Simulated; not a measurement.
Runs of the program on AlCl. Symmetry: Fm-3m, No. 225, cubic system. The conventional cell has a = 5.697 Å, b = 5.697 Å, c = 5.697 Å, α = 90.00°, β = 90.00°, γ = 90.00°. Al (site symmetry m-3m) is surrounded by 6 Cl at 2.85 Å. Cl (site symmetry m-3m) is surrounded by 6 Al at 2.85 Å. The cell was built by a generator and needn't be a form met in nature.

```csv
task,level,cell,k mesh,cutoff (eV),smearing,points for each segment of the path,mesh quality,gap on the mesh (eV),pressure (GPa),relaxed volume (Å³/atom)
relaxation of cell and atoms,LDA,relaxed,8 × 8 × 8,420,fermi-dirac 0.05 eV,-,not flagged,0.17,0.0,24.93
relaxation of cell and atoms,PBE+D3(BJ),relaxed,8 × 8 × 8,420,fermi-dirac 0.05 eV,-,not flagged,(d),0.0,29.88
single point,PBE,as given,8 × 8 × 8,420,gaussian 0.011 eV,-,not flagged,0.53,5.7,-
relaxation of cell and atoms,RPBE,relaxed,8 × 8 × 8,420,fermi-dirac 0.05 eV,-,not flagged,1.03,0.0,30.25
relaxation of cell and atoms,revPBE,relaxed,8 × 8 × 8,420,fermi-dirac 0.05 eV,-,not flagged,0.91,0.0,29.68
relaxation of cell and atoms,PBE,relaxed,8 × 8 × 8,420,fermi-dirac 0.05 eV,-,not flagged,0.61,0.0,28.23
single point,PBE,"as made, not relaxed: species swapped into the ErSb type (Fm-3m, No. 225)",8 × 8 × 8,420,fermi-dirac 0.05 eV,-,not flagged,0.53,5.7,-
relaxation of cell and atoms,BLYP,relaxed,8 × 8 × 8,420,fermi-dirac 0.05 eV,-,not flagged,1.39,0.0,(a)
relaxation of cell and atoms,PBEsol,relaxed,8 × 8 × 8,420,fermi-dirac 0.05 eV,-,not flagged,0.01,0.0,25.98
relaxation of cell and atoms,PBE+D4,relaxed,8 × 8 × 8,420,fermi-dirac 0.05 eV,-,not flagged,(b),0.0,27.84
band structure,PBE0,as given,4 × 4 × 4,420,fermi-dirac 0.05 eV,4,coarse,0.62,-,-
relaxation of cell and atoms,r2SCAN,relaxed,8 × 8 × 8,500,fermi-dirac 0.05 eV,-,not flagged,0.72,0.0,(c)
```

Alike in all rows: potentials or basis built-in PAW; no spin polarisation.

Problem. Estimate the missing entries.

Solution. (a) 31.69; (b) 0.54; (c) 28.30; (d) 0.88.

Caveats: some runs use coarse meshes; the plane-wave basis is chosen anew once the cell has moved, so the energies of steps on either side of that aren't comparable (some runs); the PAW data sets come from PBE, with cores solved anew for the run's functional, which leaves a small shift of forces and pressure (some runs); the volume moved by over 15 % (some runs); the potentials were made for another functional, which shifts forces and pressure (some runs); the k mesh misses the band edges, so the gap on the mesh is wider than the one along the path (some runs).

Not every run made on this cell is shown here.

Time and hardware: 12 timed runs behind this (inputs of 2 atoms) needed 0.65 to 18 s of wall time each (median 4.1 s), on 1 to 2 threads of various AMD EPYC, Arm Neoverse and Intel Xeon processors. Among them: PBE single point (2 runs), 0.65 to 0.75 s each on 1 to 2 threads; PBE cell relaxation, 3.3 s on 2 threads; PBEsol cell relaxation, 4 s on 2 threads; PBE+D3(BJ) cell relaxation, 4.6 s on 2 threads; BLYP cell relaxation, 5.7 s on 2 threads; PBE0 band structure, 18 s on 2 threads. Launch command of the longest: `dft run input.yaml --threads 2 --pin off --max-ram 5632MiB --backend cpu --events-out ev --progress --plain --runs-dir out`. Each time covers all that its run computed. The hosts were shared, and the program was a development build.
